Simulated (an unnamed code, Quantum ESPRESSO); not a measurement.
# Band line-up of the BeTe/Ge(110) superlattice, 5 + 5 layers, a = 5.596 Å, part 2 of 7

How do the band edges meet in the BeTe/Ge(110) superlattice, 5 + 5 layers, a = 5.596 Å?

Quantum ESPRESSO 7.5; plane-wave DFT, LDA, GBRV ultrasoft pseudopotentials; cross-check by the unnamed code with PAW datasets.

So far. Step 3 (SCF with pw.x of bulk BeTe): The run needed 7 iterations to bring the estimated error under 1e-07 Ry.

## 4. Band structure of bulk BeTe

The density is frozen and the levels are solved along a path.

Input file a.bands.in:

```
&control
  prefix = 'a.bands'
  outdir = './out'
  pseudo_dir = './pseudo'
  calculation = 'bands'
/
&system
  ibrav = 0
  nat = 4
  ntyp = 2
  ecutwfc = 40
  ecutrho = 200
  occupations = 'smearing'
  smearing = 'fd'
  degauss = 0.002
  nbnd = 18
/
&electrons
  conv_thr = 1e-07
  mixing_beta = 0.5
  electron_maxstep = 120
/
ATOMIC_SPECIES
  Be  9.0122  be_lda_v1.4.uspp.F.UPF
  Te  127.6000  te_lda_v1.uspp.F.UPF
CELL_PARAMETERS angstrom
  5.59600000000000 0.00000000000000 0.00000000000000
  0.00000000000000 3.95696954751992 0.00000000000000
  0.00000000000000 0.00000000000000 3.95696954751992
ATOMIC_POSITIONS crystal
  Be  0.000000000000 0.000000000000 0.000000000000
  Te  0.250000000000 0.500000000000 0.000000000000
  Be  0.500000000000 0.500000000000 0.500000000000
  Te  0.750000000000 0.000000000000 0.500000000000
K_POINTS crystal_b
6
  0.0000000000 0.0000000000 0.0000000000 20
  1.0000000000 0.0000000000 0.0000000000 1
  0.0000000000 0.0000000000 0.0000000000 20
  0.5000000000 0.0000000000 0.5000000000 1
  0.0000000000 0.0000000000 0.0000000000 20
  0.0000000000 0.5000000000 0.5000000000 1
```

The run is started by

```console
> cp -r out/a.save out/a.bands.save
> cp out/a.xml out/a.bands.xml
> OMP_NUM_THREADS=1 mpirun -n 4 pw.x -nk 4 -in a.bands.in > a.bands.out
```

The log of the run:

```text
[banner, memory and clock lines left out]
Program PWSCF v.7.5 starts

          URL

     Atomic positions and unit cell read from directory:
     ./out/a.bands.save/

     Found identity + ( -0.5000 -0.5000 -0.5000) symmetry
     This is a supercell, fractional translations are disabled
     Message from routine setup:
     using ibrav=0 with symmetry is DISCOURAGED, use correct ibrav instead

     G-vector sticks info

     bravais-lattice index     =            0
     lattice parameter (alat)  =      10.5749  a.u.
     unit-cell volume          =     591.2889 (a.u.)^3
     number of atoms/cell      =            4
     number of atomic types    =            2
     number of electrons       =        20.00
     number of Kohn-Sham states=           18
     kinetic-energy cutoff     =      40.0000  Ry
     charge density cutoff     =     200.0000  Ry
     Exchange-correlation= SLA  PZ   NOGX NOGC
                           (   1   1   0   0   0   0   0)

     celldm(1)=  10.574907  celldm(2)=   0.000000  celldm(3)=   0.000000
     celldm(4)=   0.000000  celldm(5)=   0.000000  celldm(6)=   0.000000

     crystal axes: (cart. coord. in units of alat)
               a(1) = (   1.000000   0.000000   0.000000 )
               a(2) = (   0.000000   0.707107   0.000000 )
               a(3) = (   0.000000   0.000000   0.707107 )

     reciprocal axes: (cart. coord. in units 2 pi/alat)
               b(1) = (  1.000000  0.000000  0.000000 )
               b(2) = (  0.000000  1.414214  0.000000 )
               b(3) = (  0.000000  0.000000  1.414214 )

     PseudoPot. # 1 for Be read from file:
     ./pseudo/be_lda_v1.4.uspp.F.UPF
     Pseudo is Ultrasoft, Zval =  4.0
     Generated by new atomic code, or converted to UPF format
     Using radial grid of  769 points,  6 beta functions with:
                l(1) =   0
                l(2) =   0
                l(3) =   0
                l(4) =   1
                l(5) =   1
                l(6) =   2
     Q(r) pseudized with 10 coefficients,  rinner =    1.000   1.000   1.000
                                                       1.000   1.000

     PseudoPot. # 2 for Te read from file:
     ./pseudo/te_lda_v1.uspp.F.UPF
     Pseudo is Ultrasoft + core correction, Zval =  6.0
     Generated by new atomic code, or converted to UPF format
     Using radial grid of  891 points,  5 beta functions with:
                l(1) =   0
                l(2) =   0
                l(3) =   1
                l(4) =   1
                l(5) =   2
     Q(r) pseudized with  6 coefficients,  rinner =    1.800   1.800   1.800
                                                       1.800   1.800

     atomic species   valence    mass     pseudopotential
     Be                4.00     9.01220     Be( 1.00)
     Te                6.00   127.60000     Te( 1.00)

      8 Sym. Ops. (no inversion) found

   Cartesian axes

     site n.     atom                  positions (alat units)
         1        Be     tau(   1) = (   0.0000000   0.0000000   0.0000000  )
         2        Te     tau(   2) = (   0.2500000   0.3535534   0.0000000  )
         3        Be     tau(   3) = (   0.5000000   0.3535534   0.3535534  )
         4        Te     tau(   4) = (   0.7500000   0.0000000   0.3535534  )

     number of k points=    63  Fermi-Dirac smearing, width (Ry)=  0.0020
                       cart. coord. in units 2pi/alat
        k(    1) = (   0.0000000   0.0000000   0.0000000), wk =   0.0317460
        k(    2) = (   0.0500000   0.0000000   0.0000000), wk =   0.0317460
        k(    3) = (   0.1000000   0.0000000   0.0000000), wk =   0.0317460
        k(    4) = (   0.1500000   0.0000000   0.0000000), wk =   0.0317460
        k(    5) = (   0.2000000   0.0000000   0.0000000), wk =   0.0317460
        k(    6) = (   0.2500000   0.0000000   0.0000000), wk =   0.0317460
        k(    7) = (   0.3000000   0.0000000   0.0000000), wk =   0.0317460
        k(    8) = (   0.3500000   0.0000000   0.0000000), wk =   0.0317460
        k(    9) = (   0.4000000   0.0000000   0.0000000), wk =   0.0317460
        k(   10) = (   0.4500000   0.0000000   0.0000000), wk =   0.0317460
        k(   11) = (   0.5000000   0.0000000   0.0000000), wk =   0.0317460
        k(   12) = (   0.5500000   0.0000000   0.0000000), wk =   0.0317460
        k(   13) = (   0.6000000   0.0000000   0.0000000), wk =   0.0317460
        k(   14) = (   0.6500000   0.0000000   0.0000000), wk =   0.0317460
        k(   15) = (   0.7000000   0.0000000   0.0000000), wk =   0.0317460
        k(   16) = (   0.7500000   0.0000000   0.0000000), wk =   0.0317460
        k(   17) = (   0.8000000   0.0000000   0.0000000), wk =   0.0317460
        k(   18) = (   0.8500000   0.0000000   0.0000000), wk =   0.0317460
        k(   19) = (   0.9000000   0.0000000   0.0000000), wk =   0.0317460
        k(   20) = (   0.9500000   0.0000000   0.0000000), wk =   0.0317460
        k(   21) = (   1.0000000   0.0000000   0.0000000), wk =   0.0317460
        k(   22) = (   0.0000000   0.0000000   0.0000000), wk =   0.0317460
        k(   23) = (   0.0250000   0.0000000   0.0353553), wk =   0.0317460
        k(   24) = (   0.0500000   0.0000000   0.0707107), wk =   0.0317460
        k(   25) = (   0.0750000   0.0000000   0.1060660), wk =   0.0317460
        k(   26) = (   0.1000000   0.0000000   0.1414214), wk =   0.0317460
        k(   27) = (   0.1250000   0.0000000   0.1767767), wk =   0.0317460
        k(   28) = (   0.1500000   0.0000000   0.2121320), wk =   0.0317460
        k(   29) = (   0.1750000   0.0000000   0.2474874), wk =   0.0317460
        k(   30) = (   0.2000000   0.0000000   0.2828427), wk =   0.0317460
        k(   31) = (   0.2250000   0.0000000   0.3181981), wk =   0.0317460
        k(   32) = (   0.2500000   0.0000000   0.3535534), wk =   0.0317460
        k(   33) = (   0.2750000   0.0000000   0.3889087), wk =   0.0317460
        k(   34) = (   0.3000000   0.0000000   0.4242641), wk =   0.0317460
        k(   35) = (   0.3250000   0.0000000   0.4596194), wk =   0.0317460
        k(   36) = (   0.3500000   0.0000000   0.4949747), wk =   0.0317460
        k(   37) = (   0.3750000   0.0000000   0.5303301), wk =   0.0317460
        k(   38) = (   0.4000000   0.0000000   0.5656854), wk =   0.0317460
        k(   39) = (   0.4250000   0.0000000   0.6010408), wk =   0.0317460
        k(   40) = (   0.4500000   0.0000000   0.6363961), wk =   0.0317460
        k(   41) = (   0.4750000   0.0000000   0.6717514), wk =   0.0317460
        k(   42) = (   0.5000000   0.0000000   0.7071068), wk =   0.0317460
        k(   43) = (   0.0000000   0.0000000   0.0000000), wk =   0.0317460
        k(   44) = (   0.0000000   0.0353553   0.0353553), wk =   0.0317460
[...]
4.9705   4.9705   7.8464   8.8428   9.5277   9.5869   9.5869  11.4264
    13.3949  13.5273

          k = 0.2000 0.0000 0.2828 (  2528 PWs)   bands (ev):

   -93.2192 -93.2190  -6.7017  -5.4161   0.5901   2.1246   2.8023   3.1192
     4.8793   4.8793   7.9744   8.8000   9.7012   9.7012   9.9770  11.8305
    12.9390  13.1249

          k = 0.2250 0.0000 0.3182 (  2530 PWs)   bands (ev):

   -93.2192 -93.2190  -6.6096  -5.4556   0.5517   2.1987   2.3977   3.2229
     4.7896   4.7896   8.1100   8.7568   9.7999   9.7999  10.4575  12.2132
    12.4763  12.7207

          k = 0.2500 0.0000 0.3536 (  2542 PWs)   bands (ev):

   -93.2193 -93.2191  -6.5106  -5.4945   0.4766   2.0069   2.3350   3.3346
     4.7033   4.7033   8.2529   8.7144   9.8782   9.8782  10.9613  12.0154
    12.3223  12.5635

          k = 0.2750 0.0000 0.3889 (  2531 PWs)   bands (ev):

   -93.2192 -93.2190  -6.4062  -5.5317   0.3788   1.6341   2.5192   3.4525
     4.6220   4.6220   8.4013   8.6739   9.9342   9.9342  11.4665  11.5775
    11.9365  12.8675

          k = 0.3000 0.0000 0.4243 (  2528 PWs)   bands (ev):

   -93.2192 -93.2190  -6.2987  -5.5665   0.2715   1.2829   2.7367   3.5742
     4.5469   4.5469   8.5513   8.6361   9.9685   9.9685  11.1230  11.5688
    12.0100  13.1084

          k = 0.3250 0.0000 0.4596 (  2530 PWs)   bands (ev):

   -93.2192 -93.2190  -6.1903  -5.5984   0.1640   0.9574   2.9753   3.6970
     4.4789   4.4790   8.6014   8.6956   9.9842   9.9842  10.7147  11.2248
    12.5217  13.2734

          k = 0.3500 0.0000 0.4950 (  2527 PWs)   bands (ev):

   -93.2192 -93.2190  -6.0842  -5.6268   0.0630   0.6614   3.2245   3.8177
     4.4189   4.4189   8.5706   8.8200   9.9857   9.9857  10.3498  10.9096
    12.9875  13.3659

          k = 0.3750 0.0000 0.5303 (  2514 PWs)   bands (ev):

   -93.2191 -93.2189  -5.9839  -5.6514  -0.0275   0.3992   3.4737   3.9320
     4.3673   4.3674   8.5440   8.8961   9.9778   9.9778  10.0598  10.6286
    13.3438  13.4051

          k = 0.4000 0.0000 0.5657 (  2515 PWs)   bands (ev):

   -93.2191 -93.2189  -5.8932  -5.6718  -0.1045   0.1755   3.7116   4.0357
     4.3247   4.3247   8.5218   8.8823   9.8892   9.9650   9.9650  10.3875
    13.4132  13.5206

          k = 0.4250 0.0000 0.6010 (  2510 PWs)   bands (ev):

   -93.2191 -93.2189  -5.8166  -5.6878  -0.1660  -0.0051   3.9244   4.1236
     4.2912   4.2912   8.5044   8.7729   9.8471   9.9511   9.9512  10.1919
    13.4070  13.5331

          k = 0.4500 0.0000 0.6364 (  2504 PWs)   bands (ev):

   -93.2190 -93.2189  -5.7580  -5.6994  -0.2108  -0.1381   4.0957   4.1909
     4.2671   4.2671   8.4918   8.6310   9.8750   9.9392   9.9392  10.0473
    13.3967  13.4718

          k = 0.4750 0.0000 0.6718 (  2505 PWs)   bands (ev):

   -93.2191 -93.2189  -5.7212  -5.7064  -0.2380  -0.2196   4.2083   4.2333
     4.2526   4.2526   8.4842   8.5218   9.9126   9.9312   9.9312   9.9584
    13.3886  13.4100

          k = 0.5000 0.0000 0.7071 (  2520 PWs)   bands (ev):

   -93.2191 -93.2190  -5.7087  -5.7087  -0.2471  -0.2471   4.2477   4.2478
     4.2478   4.2478   8.4816   8.4816   9.9283   9.9284   9.9284   9.9284
    13.3856  13.3856

          k = 0.0000 0.0000 0.0000 (  2509 PWs)   bands (ev):

   -93.2192 -93.2189  -7.0740  -5.2125   0.2304   2.7009   2.7009   5.3884
     5.3884   5.3884   7.1794   7.9639   8.9779   8.9779   8.9779   9.2642
    14.1474  15.2776

          k = 0.0000 0.0354 0.0354 (  2507 PWs)   bands (ev):

   -93.2191 -93.2189  -7.0658  -5.2116   0.2389   2.6761   2.6820   5.3295
     5.3528   5.3529   7.2290   8.0089   8.9463   9.0265   9.0265   9.3404
    14.1707  15.2247

          k = 0.0000 0.0707 0.0707 (  2515 PWs)   bands (ev):

   -93.2192 -93.2190  -7.0415  -5.2090   0.2642   2.6046   2.6285   5.1639
     5.2521   5.2521   7.3746   8.1410   8.8783   9.1662   9.1663   9.5302
    14.2277  15.0604

          k = 0.0000 0.1061 0.1061 (  2519 PWs)   bands (ev):

   -93.2192 -93.2190  -7.0012  -5.2049   0.3059   2.4941   2.5492   4.9168
     5.1005   5.1005   7.6072   8.3525   8.7904   9.3827   9.3827   9.7872
    14.2274  14.7654

          k = 0.0000 0.1414 0.1414 (  2535 PWs)   bands (ev):

   -93.2192 -93.2191  -6.9452  -5.1997   0.3632   2.3549   2.4552   4.6146
     4.9143   4.9143   7.9153   8.6329   8.6857   9.6589   9.6589  10.0697
    13.9543  14.3443

          k = 0.0000 0.1768 0.1768 (  2541 PWs)   bands (ev):

   -93.2193 -93.2191  -6.8739  -5.1939   0.4344   2.1982   2.3576   4.2782
     4.7080   4.7081   8.2875   8.5672   8.9713   9.9798   9.9799  10.3263
    13.6016  13.8283

          k = 0.0000 0.2121 0.2121 (  2545 PWs)   bands (ev):

   -93.2193 -93.2191  -6.7881  -5.1881   0.5170   2.0351   2.2659   3.9224
     4.4927   4.4927   8.4391   8.7132   9.3569  10.3338  10.3338  10.4895
    13.2554  13.3672

          k = 0.0000 0.2475 0.2475 (  2535 PWs)   bands (ev):

   -93.2193 -93.2190  -6.6884  -5.1829   0.6063   1.8768   2.1875   3.5570
     4.2764   4.2764   8.3058   9.1832   9.7789  10.4958  10.7119  10.7119
    12.6562  12.9879

          k = 0.0000 0.2828 0.2828 (  2541 PWs)   bands (ev):

   -93.2194 -93.2189  -6.5761  -5.1787   0.6936   1.7370   2.1279   3.1890
     4.0647   4.0647   8.1710   9.6880  10.2231  10.3401  11.1075  11.1075
    12.0525  12.4712

          k = 0.0000 0.3182 0.3182 (  2535 PWs)   bands (ev):

   -93.2194 -93.2189  -6.4524  -5.1760   0.7628   1.6351   2.0907   2.8234
     3.8618   3.8618   8.0379  10.0786  10.2109  10.6557  11.4681  11.5157
    11.5157  11.9930

          k = 0.0000 0.3536 0.3536 (  2539 PWs)   bands (ev):

   -93.2193 -93.2190  -6.3189  -5.1750   0.7904   1.5964   2.0781   2.4645
     3.6706   3.6706   7.9091   9.7715  10.5925  10.9041  11.0657  11.7291
    11.9323  11.9323

          k = 0.0000 0.3889 0.3889 (  2531 PWs)   bands (ev):

   -93.2193 -93.2189  -6.1778  -5.1760   0.7628   1.6351   2.0907   2.1159
     3.4933   3.4933   7.7866   9.4570  10.2109  10.6558  11.4681  11.9930
    12.3539  12.3539

          k = 0.0000 0.4243 0.4243 (  2513 PWs)   bands (ev):

   -93.2192 -93.2189  -6.0318  -5.1787   0.6936   1.7370   1.7816   2.1279
     3.3316   3.3316   7.6720   9.1564   9.6880  10.2231  12.0525  12.4712
    12.7773  12.7773

          k = 0.0000 0.4596 0.4596 (  2518 PWs)   bands (ev):

   -93.2192 -93.2190  -5.8839  -5.1829   0.6063   1.4655   1.8768   2.1875
     3.1868   3.1868   7.5665   8.8812   9.1832   9.7789  12.6562  12.9879
    13.1988  13.1988

          k = 0.0000 0.4950 0.4950 (  2528 PWs)   bands (ev):

   -93.2192 -93.2190  -5.7382  -5.1881   0.5169   1.1724   2.0351   2.2659
     3.0596   3.0597   7.4713   8.6382   8.7132   9.3569  13.2554  13.5031
    13.6140  13.6140

          k = 0.0000 0.5303 0.5303 (  2528 PWs)   bands (ev):

   -93.2192 -93.2190  -5.5995  -5.1939   0.4344   0.9078   2.1982   2.3576
     2.9510   2.9511   7.3872   8.2875   8.4310   8.9714  13.8283  13.9930
    14.0164  14.0164

          k = 0.0000 0.5657 0.5657 (  2522 PWs)   bands (ev):

   -93.2192 -93.2190  -5.4732  -5.1997   0.3631   0.6777   2.3549   2.4552
     2.8615   2.8615   7.3156   7.9153   8.2615   8.6329  14.3443  14.3963
    14.3963  14.4331

          k = 0.0000 0.6010 0.6010 (  2530 PWs)   bands (ev):

   -93.2192 -93.2191  -5.3655  -5.2049   0.3059   0.4887   2.4941   2.5491
     2.7915   2.7915   7.2576   7.6072   8.1305   8.3525  14.7384  14.7384
    14.7654  14.7974

          k = 0.0000 0.6364 0.6364 (  2530 PWs)   bands (ev):

   -93.2192 -93.2191  -5.2827  -5.2090   0.2642   0.3475   2.6046   2.6285
     2.7412   2.7412   7.2147   7.3746   8.0376   8.1410  15.0198  15.0198
    15.0604  15.0646

          k = 0.0000 0.6718 0.6718 (  2534 PWs)   bands (ev):

   -93.2192 -93.2191  -5.2304  -5.2116   0.2389   0.2600   2.6761   2.6820
     2.7110   2.7110   7.1883   7.2290   7.9823   8.0089  15.2097  15.2097
    15.2247  15.2256

          k = 0.0000 0.7071 0.7071 (  2532 PWs)   bands (ev):

   -93.2192 -93.2191  -5.2125  -5.2125   0.2303   0.2304   2.7009   2.7009
     2.7009   2.7009   7.1794   7.1794   7.9639   7.9639  15.2776  15.2776
    15.2776  15.2776

     XML data file, pseudopotentials, collected wavefunctions

```

Read from the output:

| Item | Value |
| --- | --- |
| valence top, on the run's zero | 5.388 eV |
| conduction bottom, on the run's zero | 7.179 eV |
| gap by band count | 1.791 eV |

Band numbers count within the set of bands kept for display; the cell holds two formula units, so the X point along 001 folds onto the zone centre. Electronic bands along the path, in eV, zero at the Fermi level, which the smearing puts inside the gap; v1 is the highest filled band, c1 the lowest empty one:

```tsv
point	v4	v3	v2	v1	c1	c2	c3	c4
L	-2.37	-2.37	-2.37	-2.37	1.86	1.86	3.31	3.31
halfway	-4.28	-3.28	-1.91	-1.91	1.64	2.10	3.26	3.26
Γ	-3.92	-1.23	-1.23	-1.23	0.56	1.35	2.36	2.36
halfway	-4.54	-4.15	-2.95	-2.95	1.29	3.15	3.97	4.29
X	-3.92	-3.92	-3.92	-3.92	0.56	0.56	1.35	1.35
```

## 5. Electrostatic potential of bulk BeTe

plot_num = 11 writes the bare and Hartree potential, whose mean serves as the common reference.

Input file a.pot.in:

```
&inputpp
  prefix = 'a'
  outdir = './out'
  filplot = 'a.pot.dat'
  plot_num = 11
/
```

The run is started by

```console
> OMP_NUM_THREADS=1 mpirun -n 4 pp.x -in a.pot.in > a.pot.out
```

The log of the run:

```text
[banner, memory and clock lines left out]
Program POST-PROC v.7.5 starts

          URL

     ./out/a.save/

     IMPORTANT: XC functional enforced from input :
     Exchange-correlation= PZ
                           (   1   1   0   0   0   0   0)
     Any further DFT definition will be discarded
     Please, verify this is what you really want

     Calling punch_plot, plot_num =  11
     Writing data to file  a.pot.dat
     Message from routine chdens:
     namelist plot not found or invalid, exiting
```

Electrostatic potential energy of an electron; zero at the Fermi level, which the smearing puts inside the gap. Potential energy, planar mean against z:

```tsv
z (Å)	potential energy, planar mean (eV)
0.00	9.08
0.11	8.77
0.22	7.88
0.44	4.97
0.55	3.29
0.66	1.68
0.77	0.368
0.88	-0.519
1.10	-0.519
1.21	0.368
1.32	1.68
1.43	3.29
1.54	4.97
1.76	7.88
1.87	8.77
1.98	9.08
2.09	8.77
2.31	6.56
2.42	4.97
2.53	3.29
2.64	1.68
2.75	0.368
2.97	-0.859
3.08	-0.519
3.19	0.368
3.30	1.68
3.41	3.29
3.63	6.56
3.74	7.88
3.85	8.77
```

## 6. Macroscopic average of bulk BeTe

A running mean over one period damps the atomic wiggles and leaves the mean of this pseudopotential's potential.

Input file a.avg.in:

```
1
a.pot.dat
1.0
40
3
7.4775887283
```

The run is started by

```console
> OMP_NUM_THREADS=1 average.x < a.avg.in > a.avg.out
```

The log of the run:

```text
[banner, memory and clock lines left out]
Program AVERAGE v.7.5 starts

          URL

     Reading header from file  a.pot.dat
     Reading data from file  a.pot.dat
     Output written to file avg.dat

[...]
```

This step gave:

* average.x's running mean over the crystal, on the run's own zero: 10.74 eV
* mean potential by an exact Fourier window over the crystal, on the run's own zero: 10.74 eV

Electrostatic potential energy of an electron; zero at the Fermi level, which the smearing puts inside the gap; window 3.9570 Å. The potential energy, running mean stays at 4.12 eV for z from 0 to 3.86 Å.

(Part 2 of 7 ends here.)

[Logs are printed without paths, hosts, clocks, repeated set-up lines and the standing remarks that a program may print on its own settings, such as how far it seeks lower states.]

[Hosts, paths, dates, database ids (printed as entryN), source tags and the programs' standing remarks are cut or masked in the printed files.]

[Maps of the electrostatic potential energy from the unnamed code leave out the sawtooth potential of an applied field or a dipole correction, so their vacuum need not be flat; planar profiles and work functions include it.]
